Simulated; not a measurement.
Computed with DFT PBE, scalar-relativistic, plane waves, PAW. Settings: cutoff 420 eV, Γ-centred meshes spaced at most about 0.3 Å⁻¹, and about 0.25 Å⁻¹ or finer for metals (2π included), Gaussian smearing. No spin polarisation.

Each guess is relaxed in cell and atoms at zero pressure, on a coarse mesh first where it starts far from rest and then on a converged one. The steps can't lower the symmetry of the start, but it can rise. Energies are static (0 K, no zero-point motion).

Two unrelaxed guesses for Ti3W2N5:

A. (collinear spin from parallel moments)

```xyz
10
Lattice="3.1208 0.0000 0.0000 -1.5604 2.7027 0.0000 0.0000 0.0000 15.2798" Properties=species:S:1:pos:R:3 pbc="T T T"
Ti    0.0000    1.8018   12.2238
Ti    0.0000    1.8018    0.0000
Ti    0.0000    1.8018    3.0560
W     0.0000    1.8018    6.1119
W     0.0000    1.8018    9.1679
N     0.0000    0.0000   10.6959
N     0.0000    0.0000   13.7518
N     0.0000    0.0000    1.5280
N     0.0000    0.0000    4.5839
N     0.0000    0.0000    7.6399
```

B. (collinear spin from parallel moments)

```xyz
10
Lattice="3.1208 0.0000 0.0000 -1.5604 2.7027 0.0000 0.0000 0.0000 15.2798" Properties=species:S:1:pos:R:3 pbc="T T T"
Ti    0.0000    1.8018    1.5280
Ti    0.0000    1.8018    7.6399
Ti    0.0000    1.8018   13.7518
W     0.0000    1.8018    4.5839
W     0.0000    1.8018   10.6959
N     0.0000    0.0000    0.0000
N     0.0000    0.0000    3.0560
N     0.0000    0.0000    6.1119
N     0.0000    0.0000    9.1679
N     0.0000    0.0000   12.2238
```

**Question.** Which guess leads to the lower structure, and by how much?

**Answer.** B ends lower, by 99 meV/atom. A: P-6m2 at 12.9 Å³/atom → P-6m2 at 10.0 Å³/atom; B: P-6m2 at 12.9 Å³/atom → P-6m2 at 10.0 Å³/atom. Counting N atoms around Ti and W (those within 1.25 times the shortest such distance or 1.15 times the sum of covalent radii), the end of A and the end of B both have Ti 6, W 6. End of A. Conventional cell: a = 2.884 Å, c = 13.900 Å. Ti on a site of symmetry 3m has 6 N at 2.12–2.24 Å, 1 Ti at 2.68 Å, 1 W at 2.83 Å and 6 Ti at 2.88 Å; W has 6 N at 2.13–2.20 Å, 1 Ti at 2.83 Å and 7 W at 2.87–2.88 Å; around N on a site of symmetry 3m lie 3 W at 2.13 Å and 3 Ti at 2.24 Å; 3 more sites not described. End of B. Conventional cell: a = 2.874 Å, c = 13.957 Å. Ti on a site of symmetry 3m is surrounded by 6 N at 2.13–2.23 Å, 1 Ti at 2.66 Å, 1 W at 2.84 Å and 6 Ti at 2.87 Å; W is surrounded by 6 N at 2.13–2.14 Å, 2 Ti at 2.81–2.84 Å and 6 W at 2.87 Å; around N on a site of symmetry -6m2 lie 6 Ti at 2.13 Å; 3 more sites not described.

Ends held by symmetry can be saddle points. Spin–orbit coupling, which can matter for W, is left out.
